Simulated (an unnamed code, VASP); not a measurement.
One calculation of TiH4, two programs

The input INCAR:

```
SYSTEM = TiH4
PREC = Accurate
ENCUT = 600
EDIFF = 1E-6
ISMEAR = 0
SIGMA = 0.1
LREAL = .False.
LASPH = .True.
NELM = 80
ALGO = Normal
ISIF = 3
LWAVE = .False.
LCHARG = .False.
GGA = PE
IBRION = 2
NSW = 90
EDIFFG = -0.04
```

KPOINTS

```
regular mesh
0
Gamma
  6 6 6
  0 0 0
```

The input POSCAR:

```
TiH4
1.0
   -2.2530479400      2.2530479400      2.2530479400
    2.2530479400     -2.2530479400      2.2530479400
    2.2530479400      2.2530479400     -2.2530479400
Ti H
1 4
Direct
    0.0000000000      0.0000000000      0.0000000000
    0.5000000000      0.5000000000      0.5000000000
    0.0000000000      0.0000000000      0.5000000000
    0.0000000000      0.5000000000      0.0000000000
    0.5000000000      0.0000000000      0.0000000000
```

Input for the unnamed code:

```yaml
crystal:
  lattice:
    - [-2.25304794, 2.25304794, 2.25304794]
    - [2.25304794, -2.25304794, 2.25304794]
    - [2.25304794, 2.25304794, -2.25304794]
  atoms:
    - { symbol: Ti, position: [0.0, 0.0, 0.0] }
    - { symbol: H, position: [0.5, 0.5, 0.5] }
    - { symbol: H, position: [0.0, 0.0, 0.5] }
    - { symbol: H, position: [0.0, 0.5, 0.0] }
    - { symbol: H, position: [0.5, 0.0, 0.0] }
basis:
  ecutwfc: 420
kpoints:
  mp_grid: { grid: [6, 6, 6] }
hamiltonian:
  xc: pbe
scf:
  occupations: { method: gaussian, width: 0.1 }
  lower_state_search: "off"
output:
  forces: true
  stress: true
  eigenvalues: true
relax:
  adjacent_minimum: "off"
  f_tol: 0.04
  max_steps: 70
  cell: { stress_tol: 0.4 }
```

Alike in both runs: task relaxation of cell and atoms; functional PBE; k mesh 6 × 6 × 6; occupations gaussian, width 0.1 eV; no spin polarisation.

```csv
,VASP,unnamed code
version,VASP 6.6.1,unnamed code
potentials or method,"VASP PAW PBE potentials, release 64 (Ti_sv, H)","scalar-relativistic, plane waves, PAW"
plane-wave cutoff (eV),600,420
valence electrons in the cell,16,16
```

|  | VASP | unnamed code | unnamed code less VASP |
| --- | --- | --- | --- |
| gap on the k mesh at the Fermi level, each at its own relaxed structure (eV) | none | none | - |
| relaxed volume (Å³/atom) | 7.69 | 7.68 | -0.011 |
| relaxed cell length with the largest relative difference (Å) | 3.683 | 3.681 | -0.0018 |
| energy change over the relaxation (meV/atom) | -52 | -52 | 0.0 |

A gap of «none» marks a metal or a gap that the smearing closes.

Caveats: the volume moved by over 15 % (VASP).

Time and hardware:

- unnamed code: 3 s of wall time on 1 thread of an Arm Neoverse V2, started by `dft run input.yaml --threads 1 --pin off --max-ram 2048MiB --backend cpu --events-out ev --progress --plain --runs-dir out`.

Each time is that of a single run on a shared host, so it is rough. The unnamed code's time covers its whole relaxation, of 4 steps. The unnamed code was a development build.
